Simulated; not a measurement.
A trial cell of Mg3ZnS4, before relaxation:

```
CELL_PARAMETERS angstrom
3.83945 0.00000 0.00000
0.00000 3.83945 0.00000
0.00000 0.00000 10.85961
ATOMIC_POSITIONS crystal
Mg 0.00000 0.00000 0.75000
Mg 0.00000 0.00000 0.25000
Mg 0.50000 0.50000 0.50000
Zn 0.50000 0.50000 0.00000
S 0.00000 0.00000 0.00000
S 0.50000 0.50000 0.25000
S 0.00000 0.00000 0.50000
S 0.50000 0.50000 0.75000
```

Method: DFT PBE, scalar-relativistic, plane waves, PAW. Cutoff 420 eV, Gaussian smearing, Γ-centred meshes. Cell and atoms relax first on a coarse mesh and then on a converged one. In between, the cell is made exact in the group found at 0.06 Å. The steps can't lower the symmetry of their start. No spin polarisation.

A guess keeps its type if space group and coordination stay and the shape of the cell changes little (axis ratios within about 15 %, angles within 6°); the volume may change.

Problem. Will the relaxed cell still be of the starting type?

Solution. It keeps its type. The symmetry stays P4/mmm (No. 123). The volume per atom shrinks by 12.2 %, from 20.0 to 17.6 Å³. The shortest distance goes from 2.71 Å (Mg–S and Zn–S) to 2.56 Å (Zn–S). The ratio c/a of the conventional cell changes by a factor of 1.00. Counting neighbours within 15 % of an atom's shortest distance, the start has Mg 6, S 6, Zn 6 and the end Mg 6, S 6, Zn 6.

Formation energies are uncorrected and refer to the elements' standard structures at the same level.

Problem. At what energy does it end?

Solution. −1.203 eV/atom.

The last run used an 8×8×4 mesh (in the run's order of axes) for its 8-atom cell and Gaussian smearing of 0.02 eV. The reference form of S is held partly by dispersion forces, which this level lacks. A later test with randomly moved atoms ended 1 meV/atom lower on a coarse mesh, in Pmm2 at a loose tolerance, which is no clear verdict on its stability. Another cell of Mg3ZnS4 relaxed alike, in P-4m2, lies 68 meV/atom lower, so this cell isn't the stable form at this level.

Wall time of the runs with 8 atoms in the input, where recorded: PBE single point, 11 s; PBE cell relaxation (4 runs), 32 s to 2.1 min each. They ran on one thread of Intel Xeon at 2.5 GHz (Skylake/Cascade Lake). Launch command: `dft run input.yaml --threads 1 --pin off --max-ram 2560MiB --backend cpu --events-out ev --progress --plain --runs-dir out`. This isn't a like-for-like benchmark. The hosts were shared with other jobs. The program was a development build.
